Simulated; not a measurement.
ScAg, a known structure type with other elements, at an estimated volume

```
Sc Ag
1.0
     3.48815    0.00000    0.00000
     0.00000    3.48815    0.00000
     0.00000    0.00000    3.48815
Sc Ag
1 1
Direct
  0.50000 0.50000 0.50000
  0.00000 0.00000 0.00000
```

Single point with PBE, no spin polarisation. Cutoff 420 eV, PAW datasets, 10×10×10 Γ-centred k mesh, fermi-dirac filling (width 0.1 eV).

(1) What is the formation energy?

(2) Describe some of the short contacts.

(3) How is the charge shared?

(4) Metal or insulator?

(5) What does the stress say?

Origin: a known structure type with other elements, at an estimated volume, so it need not be a known compound.

Answers

(1) -0.28 eV an atom against the elements' usual phases (free molecules for gases, crystals otherwise, with no correction for O₂ or N₂), so it is bound against them; other compounds may still compete. Relaxing would lower it.

(2) Sc–Ag at 3.02 Å: least valence density 0.15 e/Å³ and ELF 0.17 there. Sc–Sc at 3.49 Å: least valence density 0.08 e/Å³ and ELF 0.17 there. Ag–Ag at 3.49 Å: least valence density 0.13 e/Å³ and ELF 0.29 there. Both are smooth PAW fields, read partly inside the augmentation spheres.

(3) Bader charges in e: Sc +1.43, Ag -1.43. In the mean Sc gives up most and Ag takes most.

(4) It is a metal, with about 1.6 states/eV a cell as the mean within 0.25 eV of the Fermi level, mostly Sc d (69 %).

(5) The pressure is -3.1 GPa (compression positive), so with the atoms held at these fractions the cell would first shrink.

Run time: the run behind this (2 atoms in its input) took 9.7 s on one thread (processor not recorded). The program was a development build.
